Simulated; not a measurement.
Structures of Li₄NCl: which is lowest?

Plane-wave DFT with scalar-relativistic PAW potentials, cutoff 420 eV, Γ-centred meshes chosen by cell and gap, Gaussian smearing with energies taken to zero width. Every cell was relaxed (cell and atoms) in a run of its own, within the symmetry of its start. Functional: PBE.

Relaxed structures (starts from databases or built by putting these elements on another compound's sites):
A. P4/mmm, 6 atoms in the computed cell, a = 3.533 Å, c = 6.437 Å; sites (symmetry × multiplicity) Li 2mm. × 4, N 4/mmm × 1, Cl 4/mmm × 1; start: built
B. I4_1/amd, 12 atoms in the computed cell, a = 5.364 Å, c = 10.056 Å; sites (symmetry × multiplicity) Li .2. × 16, N -4m2 × 4, Cl -4m2 × 4; start: built

Problem. Rank them by energy. Could pressure change the order?

Solution.
| structure | group | E − E(lowest) (meV/atom) | V (Å³/atom) | gap on mesh (eV) |
| --- | --- | --- | --- | --- |
| B | I4_1/amd | 0.0 | 12.06 | 2.17 |
| A | P4/mmm | 177 | 13.39 | 0.00 |

B is lowest, 177 meV/atom under A. The lowest is also the densest of these, so pressure wouldn't bring one of the others in at first order. Other structures may lie lower than all of these, and vibrations aren't counted.

Timing: of two timed runs behind this (PBE cell relaxation; inputs of 6 to 12 atoms), the shorter took 28 s of wall time and the longer 54 s, on one thread of Arm Neoverse V1 or virtual AMD Turin (Zen 5). The hosts were shared with other jobs. The program was a development build.
